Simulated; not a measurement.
Molecular dynamics on a 2×2×2 supercell (16 atoms) of InSb (CsCl type), relaxed with r2SCAN. Forces come from PBEsol in a PAW code: constant energy and volume (NVE), velocities drawn at 300 K, steps of 2 fs. Spin polarisation is off, nuclei are classical, and the run is far too short for thermal averages. The structure comes from a prototype and may be hypothetical.

```yaml
crystal:
  lattice:
    - [7.5379524539, 0.0, 0.0]
    - [0.0, 7.5379524539, 0.0]
    - [0.0, 0.0, 7.5379524539]
  atoms:
    - { symbol: In, position: [0.0, 0.0, 0.0] }
    - { symbol: Sb, position: [0.25, 0.25, 0.25] }
    - { symbol: In, position: [0.0, 0.0, 0.5] }
    - { symbol: Sb, position: [0.25, 0.25, 0.75] }
    - { symbol: In, position: [0.0, 0.5, 0.0] }
    - { symbol: Sb, position: [0.25, 0.75, 0.25] }
    - { symbol: In, position: [0.0, 0.5, 0.5] }
    - { symbol: Sb, position: [0.25, 0.75, 0.75] }
    - { symbol: In, position: [0.5, 0.0, 0.0] }
    - { symbol: Sb, position: [0.75, 0.25, 0.25] }
    - { symbol: In, position: [0.5, 0.0, 0.5] }
    - { symbol: Sb, position: [0.75, 0.25, 0.75] }
    - { symbol: In, position: [0.5, 0.5, 0.0] }
    - { symbol: Sb, position: [0.75, 0.75, 0.25] }
    - { symbol: In, position: [0.5, 0.5, 0.5] }
    - { symbol: Sb, position: [0.75, 0.75, 0.75] }
kpoints:
  mp_grid: { grid: [2, 2, 2] }
hamiltonian:
  xc: pbesol
scf:
  occupations: { method: fermi_dirac, width: 0.026 }
md:
  ensemble: nve
  temperature: 300
  timestep: 2.0
  n_steps: 30
  initial_velocities: maxwell_boltzmann
  seed: 9203
```

Run as `dft run input.yaml --threads 4 --pin off --max-ram 3686MiB --backend cpu --events-out ev --progress --plain --runs-dir out`.

Task: It ran on 4 threads of Intel(R) Xeon(R) Processor @ 2.50GHz (Skylake/Cascade Lake), with other jobs on the host. About how long did it take, and how much host memory at the peak?

Result: About 3.8 min, with a peak of 1.9 GiB.

Task: How do temperature and energy develop?

Result: The temperature goes from 300 K to 215 K in 60 fs. The conserved energy stays within 0.00 meV an atom. By the last step the atoms have moved 0.14 Å in the root mean square, the drift of the whole cell taken out, 0.24 Å at most.
```csv
step,t (fs),T (K),free energy F from step 0 (meV/atom),kinetic energy (meV/atom),largest force (eV/Å)
0,0,300,0.0,36.4,0.00
1,2,300,0.0,36.3,0.02
2,4,300,0.1,36.3,0.03
3,6,299,0.1,36.2,0.05
4,8,298,0.2,36.1,0.06
5,10,297,0.4,36.0,0.08
6,12,296,0.5,35.8,0.09
7,14,294,0.7,35.7,0.11
8,16,293,0.9,35.5,0.12
9,18,291,1.1,35.2,0.14
10,20,288,1.4,35.0,0.15
11,22,286,1.7,34.7,0.17
12,24,284,2.0,34.4,0.19
13,26,281,2.3,34.0,0.20
14,28,278,2.7,33.7,0.22
15,30,275,3.1,33.3,0.24
16,32,271,3.5,32.9,0.26
17,34,268,3.9,32.5,0.27
18,36,264,4.3,32.0,0.29
19,38,261,4.8,31.6,0.31
20,40,257,5.2,31.1,0.33
21,42,253,5.7,30.7,0.35
22,44,249,6.2,30.2,0.37
23,46,245,6.7,29.7,0.38
24,48,241,7.2,29.2,0.40
25,50,236,7.7,28.6,0.42
26,52,232,8.2,28.1,0.44
27,54,228,8.8,27.6,0.46
28,56,223,9.3,27.1,0.47
29,58,219,9.8,26.5,0.49
30,60,215,10.3,26.0,0.51
```

Positions (Å) and forces (eV/Å) at step 30:
```
In  -0.082   0.072   0.148     0.056  -0.173  -0.266
Sb   1.921   1.927   1.796     0.034   0.307   0.242
In   0.013   0.048   3.750    -0.121  -0.169   0.016
Sb   1.856   1.729   5.605     0.081   0.077   0.004
In  -0.086   3.812  -0.120     0.161   0.005   0.144
Sb   1.860   5.679   1.910     0.029   0.020   0.003
In   0.046   3.709   3.779     0.157   0.084   0.018
Sb   1.931   5.690   5.605    -0.184  -0.191   0.009
In   3.733   0.041   0.107     0.146  -0.130  -0.100
Sb   5.654   1.782   1.930    -0.121  -0.070   0.025
In   3.775  -0.031   3.846     0.109   0.134  -0.209
Sb   5.676   1.992   5.598    -0.121  -0.211   0.037
In   3.746   3.773  -0.180    -0.045  -0.028   0.171
Sb   5.643   5.437   1.996     0.103   0.356  -0.209
In   3.907   3.768   3.734    -0.441  -0.186   0.167
Sb   5.633   5.808   5.722     0.157   0.176  -0.054
```
